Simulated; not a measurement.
**An added B started as a split pair with a Ga atom in zincblende GaAs, 65 atoms, charge +2**

All numbers come from an electronic-structure code (PAW, plane waves, no spin–orbit coupling) at the single k point (¼, ¼, ¼) without its symmetry partners. The atoms were relaxed with PBEsol in a fixed cell; other functionals are single points on those atoms unless said otherwise. The valence top and gap of the host come from its small cell on a dense mesh, with the band extrema sought between the mesh points, lined up by the mean potential, PBEsol gap 0.42 eV, r²SCAN gap 0.99 eV. The charge correction uses an assumed dielectric constant of 12.9.

Cell: a = 11.320 Å, b = 11.320 Å, c = 11.320 Å, α = 90.00°, β = 90.00°, γ = 90.00°.

Nearest atoms after relaxation, from the placed atom (for vacancies from the middle of the vacant sites): Ga at 1.97 Å, As at 2.10 Å, As at 2.10 Å, As at 2.14 Å, Ga at 3.58 Å, Ga at 3.58 Å.

Chemical potentials μ are those of reference phases of the elements at zero temperature by the same functional (the usual solids, diamond for C, grey Sn, and the molecules H2, N2, O2, F2, Cl2, Br2 and S8).

| functional | E(defect) − E(host) − Σ nμ + q·E_VBM (eV) | monopole (eV) | alignment (eV) | formation energy at E_F = VBM (eV) | moment (μB) | wall time, shared host |
| --- | --- | --- | --- | --- | --- | --- |
| PBEsol | 3.10 | 0.56 | -0.02 | 3.64 | 0.6 | 16 s on NVIDIA GB200 (relaxation) |

Task: Estimate the formation energy and moment that r²SCAN gives on these atoms.

Result: 3.98 eV at E_F = VBM (3.43 eV before the monopole term 0.56 eV and the alignment -0.01 eV), moment 1.0 μB.

Task: How does the monopole term follow by hand for this cubic cell?

Result: q²·α·e²/(4πε₀)/(2εL) with the Madelung constant α = 2.837 and e²/4πε₀ = 14.40 eV·Å: 4 × 2.837 × 14.40 / (2 × 12.9 × 11.320) = 0.56 eV.

r²SCAN one-electron levels near the gap (the ten most localised at most), from the host's valence top, not corrected for the charge's images:

```csv
level (eV),spin,filling,atoms sharing it,element of the atom with most weight
-0.21,up,1.00,51.2,spread
-0.20,down,1.00,51.3,spread
-0.12,up,0.98,51.8,spread
-0.04,down,0.02,50.6,spread
```

The charge may sit partly in a band of the host, at the cell's one k point and not at the band edge; then the formation energy is too high and the charge correction doesn't apply as it stands.

All elements are taken at their own reference at once; growth conditions shift these energies, within the limits that competing phases set.

One k point and a cell of this size can leave errors of several tenths of an eV in such numbers.

The relaxed geometry keeps a close B–Ga contact at 1.97 Å, alongside B–As distances of 2.10 to 2.14 Å, close to those expected for covalent B–As bonds. Small boron can thus bond to arsenic while sharing the site region with gallium. The electronic structure looks less like a doubly ionised defect. The nearly empty r²SCAN spin-down level is spread over about 50 atoms, which suggests a singly positive B–Ga pair plus a hole in As p-like valence states. A likely reason is that the two electrons left on the pair in the singly positive state occupy a B–Ga bonding orbital too deep to give one up before the host does.

The moment of 1.0 μB would then belong to that diffuse hole rather than to a boron-centred radical; the smaller PBEsol value probably reflects weaker exchange splitting and fractional filling of close-lying band states. Without competing boron sites and other charge states, neither a preference for the split arrangement nor a donor transition level can be inferred.
